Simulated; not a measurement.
Theory: DFT PBE, scalar-relativistic, plane waves, PAW. All cells share a 420 eV cutoff and Γ-centred k meshes spaced at most about 0.3 Å⁻¹ (about 0.25 or finer for metals, 2π included). No spin polarisation.

Temperature and zero-point effects are left out.

Question: Order these relaxed structures of Ta5Si2Pd by energy, lowest first, with the energy over the lowest of them.
A.

```
CELL_PARAMETERS angstrom
-3.35678 3.35678 5.85099
3.35678 -3.35678 5.85099
3.35678 3.35678 -5.85099
ATOMIC_POSITIONS crystal
Ta 0.00000 0.00000 0.00000
Ta 0.50000 0.50000 0.00000
Ta 0.51170 0.01170 0.82337
Ta 0.01170 0.18833 0.50000
Ta 0.68833 0.51170 0.50000
Ta 0.98830 0.81167 0.50000
Ta 0.31167 0.48830 0.50000
Ta 0.81167 0.31167 0.82337
Ta 0.18833 0.68833 0.17663
Ta 0.48830 0.98830 0.17663
Si 0.86834 0.36834 0.23667
Si 0.13166 0.63166 0.76333
Si 0.36834 0.13166 0.50000
Si 0.63166 0.86834 0.50000
Pd 0.75000 0.75000 0.00000
Pd 0.25000 0.25000 0.00000
```

B.

```
CELL_PARAMETERS angstrom
3.39944 0.00000 0.00000
0.00000 3.39944 0.00000
0.00000 0.00000 11.52771
ATOMIC_POSITIONS crystal
Ta 0.50000 0.50000 0.64003
Ta 0.00000 0.00000 0.50000
Ta 0.50000 0.50000 0.87397
Ta 0.50000 0.50000 0.12603
Ta 0.50000 0.50000 0.35997
Si 0.00000 0.00000 0.24691
Si 0.00000 0.00000 0.75309
Pd 0.00000 0.00000 0.00000
```

Answer: A (0 meV/atom), B (203 meV/atom). Forms: A I4/mcm; B P4/mmm. Counting Pd or Ta atoms around Si (for each partner element, those within 1.25 times its shortest distance or 1.15 times the sum of covalent radii, where it is the nearest in units of that sum or under 1.3): A has Si 8; B has Si 10. A holds Si–Si pairs (shortest 2.50 Å); in B the shortest Si–Si distance is 3.40 Å. Both come from invented guesses.

Spin–orbit coupling, which can matter for Ta, is left out. Cells relaxed within their symmetry can be saddle points. Some candidate types were left out of the draw beforehand, so a known form may be missing.
